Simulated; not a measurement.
Level of theory: DFT PBE, scalar-relativistic, plane waves, PAW. Cutoff 420 eV, Γ-centred meshes of about 0.25 Å⁻¹ or finer for metals and 0.3 Å⁻¹ for insulators (2π included), Gaussian smearing. No spin polarisation.

These are static total energies at zero pressure.

Two relaxed structures of Ge4S:

A. Space group R-3m (No. 166), trigonal, a = 4.154 Å, c = 25.692 Å. Ge on its first site has 1 S at 2.23 Å and 3 Ge at 2.53 Å; around Ge on its second site lie 4 Ge at 2.50–2.53 Å; around S lie 2 Ge at 2.23 Å.

B. Space group P-6m2 (No. 187), hexagonal, a = 4.145 Å, c = 8.562 Å. Ge on its first site has 1 S at 2.23 Å and 3 Ge at 2.52 Å; Ge on its second site is surrounded by 4 Ge at 2.52 Å; S has 2 Ge at 2.23 Å.

Question: Which would you expect to be lower, and how large is the difference?

Answer: A is lower, by 19 meV/atom. A has space group R-3m (No. 166), 25.6 Å³/atom and no gap on its mesh; B has space group P-6m2 (No. 187), 25.5 Å³/atom and no gap. A and B both hold Ge–Ge nets. Even the lower one lies +0.10 eV/atom against the reference forms of the elements (uncorrected), so neither is stable at this level. Both come from trial cells of a structure search, whose lowest cell (Pmma, 25.4 Å³/atom) lies 133 meV/atom below the lower of the two.

The k mesh leaves some 4 meV/atom of noise in the energy of each metallic cell. Cells relaxed within their symmetry can be saddle points. Some structure types and database cells were kept out of the candidates from the start, so a known form may be missing.

Timing: 3 of the runs behind this (PBE cell relaxation; inputs of 5 to 10 atoms) took 55 s to 3.5 min of wall time each, on one thread of Intel Xeon 6975P-C (Granite Rapids). Launch command: `dft run input.yaml --threads 1 --pin off --max-ram 2560MiB --backend cpu --events-out ev --progress --plain --runs-dir out`. The hosts were shared, and the program was a development build.
